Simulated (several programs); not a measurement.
# Many methods on one cell: SnCl2 (2H monolayer)

SnCl2 as a 2H monolayer, relaxed with r2SCAN in the unnamed code, was computed with several methods. The sheet's in-plane cell has a = 4.038 Å, b = 4.038 Å (γ = 120.0°), and its outermost atoms lie 3.40 Å apart along the normal. Around Sn lie 6 Cl at 2.88 Å; around Cl lie 3 Sn at 2.88 Å. These are computed values for a spin-unpolarised cell that may be hypothetical; none is a measurement.

```yaml
crystal:
  lattice:
    - [4.03797, 0.00000, 0.00000]
    - [-2.01899, 3.49699, 0.00000]
    - [0.00000, 0.00000, 29.90859]
  atoms:
    - { symbol: Sn, position: [0.33333, 0.66667, 0.30092] }
    - { symbol: Cl, position: [0.66667, 0.33333, 0.35768] }
    - { symbol: Cl, position: [0.66667, 0.33333, 0.24415] }
```
The sheet repeats along a and b alone.

Gaps and times are for a single point on this cell. Times are rough, from shared hosts (AMD EPYC 7R13 Processor; Arm Neoverse V2; NVIDIA H100 80GB HBM3), and each method has its own mesh and cell size. PM6 (MOPAC), PM7 (MOPAC), GFN1-xTB (tblite), GFN2-xTB (tblite) treat a cluster of cells at its zone centre, which samples few k points: where these miss a band edge, the gap comes out too large for that reason alone. Gaps from k meshes are read at a limited set of points (mesh, symmetry points, PBE's band edges), so each method's own least gap may be somewhat smaller. xTB and the PM methods were fitted mostly to molecules, and can miss a solid's gap by electronvolts. Minimal bases can be far off for gaps. Times of the plane-wave ladder aren't listed, since it ran on unlike processors and cards. GLLB-SC's gap includes the derivative discontinuity. d marks a direct gap, i an indirect one (no mark: not told apart).

```
                              method              kind  gap (eV)  atoms computed  processor time
                         PM7 (MOPAC)    semi-empirical      7.28         cluster               –
                   GFN1-xTB (tblite)     tight binding      4.56         cluster               –
                   GFN2-xTB (tblite)     tight binding      4.34         cluster               –
                         PM6 (MOPAC)    semi-empirical      6.70         cluster               –
light PBE (260 eV and a coarse mesh)  light plane-wave    2.77 i               3           3.5 s
              PBE/single zeta (GPAW)       small basis    2.79 i               3               –
                             PBE+SOC         semilocal    2.70 i               3               –
                                 LDA         semilocal    2.65 i               3               –
                                 PBE         semilocal    2.75 i               3               –
                                PBE0            hybrid    4.22 i               3               –
                               HSE06            hybrid    3.51 i               3               –
                             r2SCAN0            hybrid    4.36 i               3               –
                              r2SCAN         semilocal    2.96 i               3               –
                           HSE06+SOC            hybrid    3.45 i               3               –
                      GLLB-SC (GPAW)   model potential      4.46               3               –
                             r2SCANh            hybrid    3.52 i               3               –
```

Against HSE06 (3.51 eV) and with closed or daggered gaps left aside, the nearest gap at the points sampled is that of r2SCANh (+0.01 eV) and the farthest that of PM7 (MOPAC) (+3.77 eV). HSE06 is only a yardstick of convenience, and nearness to it can be luck.

Only the rows marked +SOC include spin-orbit coupling.
